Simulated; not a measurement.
Computed with an electronic-structure code, DFT PBE, scalar-relativistic, plane waves, PAW. Settings: cutoff 420 eV, Γ-centred meshes spaced at most about 0.3 Å⁻¹, and about 0.25 Å⁻¹ or finer for metals (2π included), Gaussian smearing. Spin is collinear in cells that carry moments; the others ran without spin or lost their moments.

Temperature and zero-point effects are left out.

Problem. Which of these relaxed structures of Ga3P2N is the lowest in energy?
A.
(parallel moments up to 2.3 μB)
```xyz
6
Lattice="6.3602 0.0000 0.0000 -3.1801 5.5081 0.0000 0.0000 0.0000 3.4798" Properties=species:S:1:pos:R:3 pbc="T T T"
Ga    3.1801    0.0000    0.0000
Ga   -1.5900    2.7540    0.0000
Ga    1.5900    2.7540    0.0000
P     3.1801    1.8360    1.7399
P     0.0000    3.6720    1.7399
N     0.0000    0.0000    1.7399
```

B.
(parallel moments up to 1.8 μB)
```xyz
6
Lattice="6.1768 0.0000 0.0000 -3.0884 5.3492 0.0000 0.0000 0.0000 3.5186" Properties=species:S:1:pos:R:3 pbc="T T T"
Ga    1.5442    2.6746    1.7593
Ga    3.0884    0.0000    1.7593
Ga   -1.5442    2.6746    1.7593
P     3.0884    1.7831    0.0000
P     0.0000    3.5662    0.0000
N     0.0000    0.0000    1.7593
```

C.
(no moments)
```xyz
6
Lattice="3.3777 0.0000 0.0000 -1.6889 2.9252 0.0000 0.0000 0.0000 8.8732" Properties=species:S:1:pos:R:3 pbc="T T T"
Ga    0.0000    1.9501    3.2484
Ga    1.6889    0.9751    5.6248
Ga    0.0000    0.0000    0.0000
P     0.0000    1.9501    7.3002
P     1.6889    0.9751    1.5730
N     0.0000    0.0000    4.4366
```

D.
(no moments)
```xyz
6
Lattice="3.1485 1.8178 2.7805 -3.1485 1.8178 2.7805 0.0000 -3.6356 2.7805" Properties=species:S:1:pos:R:3 pbc="T T T"
Ga   -1.5742    0.9089    1.3903
Ga    1.5742    0.9089    1.3903
Ga    0.0000   -1.8178    1.3903
P     0.0000    0.0000    5.2687
P     0.0000    0.0000    3.0728
N     0.0000    0.0000    0.0000
```

Solution. C. The next of these, D, lies 179 meV/atom higher. Forms: C P-3m1; D R-3m; B P6/mmm; A P6/mmm. Counting N or P atoms around Ga (for each partner element, those within 1.25 times its shortest distance or 1.15 times the sum of covalent radii, where it is the nearest in units of that sum or under 1.3): C has Ga 6; D has Ga 4; B has Ga 4; A has Ga 4. D holds P–P pairs (shortest 2.20 Å) (bonds between like non-metal atoms; other contacts aren't counted). All come from invented guesses. Even the lowest of the cells shown lies +0.17 eV/atom against the elements.

Another magnetic order may lie lower. Cells relaxed within their symmetry can be saddle points. Some candidate types were left out of the draw beforehand, so a known form may be missing.
